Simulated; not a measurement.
The calculation used an electronic-structure code, DFT PBE, scalar-relativistic, plane waves, PAW. All cells share a 420 eV cutoff and Γ-centred k meshes spaced at most about 0.3 Å⁻¹ (about 0.25 or finer for metals, 2π included). No spin polarisation.

These are static total energies at zero pressure.

Question: Order these relaxed structures of B3Ru5 by energy, lowest first, with the energy over the lowest of them.
1.

```cif
data_structure
_symmetry_space_group_name_H-M 'P6_3/mcm'
_symmetry_Int_Tables_number 193
_cell_length_a 6.3037
_cell_length_b 6.3037
_cell_length_c 5.1075
_cell_angle_alpha 90.000
_cell_angle_beta 90.000
_cell_angle_gamma 120.000
_cell_volume 175.77
loop_
_atom_site_label
_atom_site_type_symbol
_atom_site_symmetry_multiplicity
_atom_site_Wyckoff_symbol
_atom_site_fract_x
_atom_site_fract_y
_atom_site_fract_z
_atom_site_occupancy
B1 B 6 g 0.00000 0.59836 0.25000 1
Ru1 Ru 6 g 0.75684 0.75684 0.25000 1
Ru2 Ru 4 d 0.66667 0.33333 0.50000 1
```

2.

```cif
data_structure
_symmetry_space_group_name_H-M 'P-6m2'
_symmetry_Int_Tables_number 187
_cell_length_a 2.8302
_cell_length_b 2.8302
_cell_length_c 12.8283
_cell_angle_alpha 90.000
_cell_angle_beta 90.000
_cell_angle_gamma 120.000
_cell_volume 88.99
loop_
_atom_site_label
_atom_site_type_symbol
_atom_site_symmetry_multiplicity
_atom_site_Wyckoff_symbol
_atom_site_fract_x
_atom_site_fract_y
_atom_site_fract_z
_atom_site_occupancy
B1 B 2 g 0.00000 0.00000 0.72645 1
B2 B 1 b 0.00000 0.00000 0.50000 1
Ru1 Ru 2 i 0.66667 0.33333 0.83419 1
Ru2 Ru 2 i 0.66667 0.33333 0.38814 1
Ru3 Ru 1 a 0.00000 0.00000 0.00000 1
```

Answer: 2 (0 meV/atom), 1 (125 meV/atom). Forms: cell 2 P-6m2; cell 1 P6_3/mcm. Counting B atoms around Ru (those within 1.25 times the shortest such distance or 1.15 times the sum of covalent radii; a plus sign parts nearer from farther groups; the shortest distance is added where it is long for a bond; a slash parts the counts of unlike sites): cell 2 has Ru 2 from 3.5 Å/3/6; cell 1 has Ru 3+2/6. Both come from invented guesses.

Cells relaxed within their symmetry can be saddle points. Some candidate types were left out of the draw beforehand, so a known form may be missing.
